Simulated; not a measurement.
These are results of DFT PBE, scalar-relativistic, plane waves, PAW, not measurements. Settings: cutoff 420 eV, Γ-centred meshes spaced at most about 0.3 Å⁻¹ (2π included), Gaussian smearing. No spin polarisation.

Temperature and zero-point effects are left out.

Two forms of InGaN2 were relaxed alike.

A.

```
In Ga N
1.0
     3.39611    0.00000    0.00000
    -1.69805    2.94112    0.00000
     0.00000    0.00000    5.56023
In Ga N
1 1 2
Direct
  0.00000 0.00000 0.99777
  0.66667 0.33333 0.49553
  0.66667 0.33333 0.14553
  0.00000 0.00000 0.60277
```

B.

```
In Ga N
1.0
     3.37700    0.00000    0.00000
     0.00000    3.37700    0.00000
     0.00000    0.00000    4.83900
In Ga N
1 1 2
Direct
  0.00000 0.00000 0.00000
  0.50000 0.50000 0.50000
  0.50000 0.00000 0.27940
  0.00000 0.50000 0.72060
```

Question: Which form is favoured at zero pressure, and by what margin per atom?

Answer: B is lower, by 20 meV/atom. A has In and Ga ordered on wurtzite sites, space group P3m1 (No. 156), 13.9 Å³/atom and a gap of 0.22 eV on its mesh; B has In and Ga ordered on zinc blende sites, space group P-4m2 (No. 115), 13.8 Å³/atom and a gap of 0.19 eV. In A, In has 4 N at 2.13–2.20 Å; around Ga lie 4 N at 1.95–2.05 Å; around N on its first site lie 1 Ga at 1.95 Å and 3 In at 2.13 Å; 1 more site not described. In B, around In lie 4 N at 2.16 Å; Ga is surrounded by 4 N at 2.00 Å; N is surrounded by 2 Ga at 2.00 Å and 2 In at 2.16 Å. Origin: A, reached from a Materials Project cell; B, invented. Shaken at random and relaxed again, A came back. Shaken at random and relaxed again, B came back. The lowest form computed isn't among them: it has the chalcopyrite type, space group I-42d (No. 122), 13.7 Å³/atom and lies 25 meV/atom below the best shown.

Kohn–Sham gaps at this level usually fall short of measured ones. Some structure types and database cells were kept out of the candidates from the start, so a known form may be missing.
